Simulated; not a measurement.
**Calculated O-17 nuclear quadrupole resonance for Be4Si2H2O9 at a changed volume**

Cell: a COD entry, relaxed with PBE at fixed cell and then changed (volume scaled by 1.06, ions relaxed).

Space group Cmc2_1 (No. 36); a = 8.8844, b = 15.5674, c = 4.6579 Å.

```csv
site,Wyckoff,site symmetry,x,y,z
Be1,8b,1,0.8253,0.0513,0.8462
Be5,8b,1,0.6754,0.2191,0.8521
Si,8b,1,0.6761,0.1155,0.3499
H13,4a,m..,0.5000,0.7033,0.5488
H15,4a,m..,0.5000,0.3711,0.5354
O17,8b,1,0.7161,0.1252,0.0064
O21,8b,1,0.7842,0.0421,0.5002
O25,8b,1,0.7127,0.2084,0.5061
O29,4a,m..,0.5000,0.0900,0.4019
O31,4a,m..,0.5000,0.2504,0.9082
O33,4a,m..,0.5000,0.5824,0.8959
```

One atom of each set is listed; the run and its k-mesh use a cell of 34 atoms with edges of 8.96, 8.96, 4.66 Å.

The numbers come from a DFT calculation (PBE, plane waves and PAW, scalar-relativistic, 420 eV cutoff, Γ-centred 3×3×5 k-points, Fermi–Dirac smearing 0.02 eV).

O-17: I = 5/2, Q = -25.58 mb (year-2017 value). Static lattice, zero field.

Task: Predict the zero-field O-17 lines of each site.

Result: For I = 5/2 and η = 0 the lines are 3|C_Q|/20 and twice that; η pulls their ratio below 2. At large η the states mix, and weaker lines appear at sums of the main ones; lines under 5 % of the strongest are left out.

```tsv
site	atoms	V_zz (10²¹ V/m²)	C_Q (MHz)	η	line frequencies (MHz)
O17	4	-6.68	4.13	0.72	0.900, 1.14, 2.04
O21	4	-6.61	4.09	0.79	0.936, 1.12, 2.06
O25	4	-6.54	4.05	0.69	0.860, 1.13
O29	2	9.61	-5.94	0.12	0.906, 1.78
O31	2	11.75	-7.27	0.68	1.54, 2.03
O33	2	11.90	-7.36	0.69	1.56, 2.05
```

At O17 and O25 V_zz stands upright on the plane through its three neighbours (within 4°) in each case. At O31 and O33 V_zz points along its shortest bond, to H (within 2°) in each case. At O29 V_zz runs parallel to the line that joins its two neighbours (within 1°).

Run time: the run behind this (34 atoms in its input) needed 2.5 min of wall time on one thread of Intel Xeon Platinum 8488C (Sapphire Rapids). Command: `dft run input.yaml --threads 1 --pin off --max-ram 3072MiB --backend cpu --events-out ev --progress --plain --runs-dir out`. The host was shared with other jobs. The program was a development build.
